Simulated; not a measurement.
The cell is LaAs (zincblende); cell and atoms were relaxed with r2SCAN. The symmetry is F-43m (No. 216, cubic); a = 6.800 Å in the conventional setting, 39.31 Å³ an atom. Around La lie 4 As at 2.94 Å; around As lie 4 La at 2.94 Å.

```cif
data_structure
_symmetry_space_group_name_H-M 'P 1'
_symmetry_Int_Tables_number 1
_cell_length_a 4.8085
_cell_length_b 4.8085
_cell_length_c 4.8085
_cell_angle_alpha 60.000
_cell_angle_beta 60.000
_cell_angle_gamma 60.000
_cell_volume 78.62
loop_
_atom_site_label
_atom_site_type_symbol
_atom_site_fract_x
_atom_site_fract_y
_atom_site_fract_z
_atom_site_occupancy
La1 La 0.00000 0.00000 0.00000 1
As1 As 0.25000 0.25000 0.25000 1
```

5 runs of the program on this cell differ in the functional (and in the settings that go with it). Levels are in eV from each run's valence top; v1 is the last filled band, c1 the first empty one.

Run A, mean stress 0.0 GPa (compression positive):
```
point     v4     v3     v2     v1    c1    c2
    Γ  -9.34  -1.20  -1.20  -1.20  1.96  3.07
    X  -8.66  -1.86  -0.02  -0.02  1.77  2.86
    U  -8.67  -1.47  -0.39  -0.27  1.73  2.93
```

Run B, mean stress -0.1 GPa (compression positive):
```
point     v4     v3     v2     v1    c1    c2
    Γ  -9.91  -1.28  -1.28  -1.28  2.46  3.71
    X  -9.15  -2.03  -0.03  -0.03  2.11  3.85
    U  -9.16  -1.61  -0.44  -0.28  2.07  3.86
```

Run C, mean stress +0.1 GPa (compression positive):
```
point     v4     v3     v2     v1    c1    c2
    Γ  -9.01  -1.16  -1.16  -1.16  1.54  2.55
    X  -8.36  -1.86  -0.02  -0.02  1.52  2.39
    U  -8.37  -1.47  -0.40  -0.26  1.47  2.45
```

Run D, mean stress -2.6 GPa (compression positive):
```
point     v4     v3     v2     v1    c1    c2
    Γ  -9.10  -1.16  -1.16  -1.16  1.35  2.42
    X  -8.44  -1.91  -0.02  -0.02  1.41  2.28
    U  -8.45  -1.51  -0.42  -0.27  1.37  2.33
```

Run E, mean stress +5.4 GPa (compression positive):
```
point      v4     v3     v2     v1    c1    c2
    Γ  -12.62  -1.48  -1.48  -1.48  7.75  9.59
    X  -11.48  -2.47  -0.02  -0.02  7.13  9.66
    U  -11.50  -1.94  -0.54  -0.28  7.16  9.59
```

Problem. Match the runs to LDA, PBE, r2SCAN, HSE06, Hartree-Fock.

Solution. A is r2SCAN, B is HSE06, C is PBE, D is LDA, E is Hartree-Fock. In order of the gap: LDA 1.33, PBE 1.44, r2SCAN 1.68, HSE06 2.01, Hartree-Fock 7.04 eV.

No spin polarisation. The prototype was imposed, so other structures may be more stable.

Spin-orbit coupling is left out.

The program warns that its thresholds are loose for a hybrid's stress.

The meshes of the hybrids are coarse, so their gaps aren't converged to the digits shown.

Timing: 7 timed runs behind this (inputs of 2 atoms) needed 2.2 to 58 s of wall time each (median 11 s), on 2 threads of Arm Neoverse V1. Among them: LDA single point, 2.2 s; PBE band structure, 3.4 s; r2SCAN single point, 4.3 s; PBE relaxation, 11 s; r2SCAN relaxation, 11 s; HSE06 single point, 49 s. Launch command: `dft run input.yaml --threads 2 --pin off --max-ram 2211MiB --backend cpu --events-out ev --progress --plain --runs-dir out`. This isn't a like-for-like benchmark. The hosts were shared, and the program was a development build.
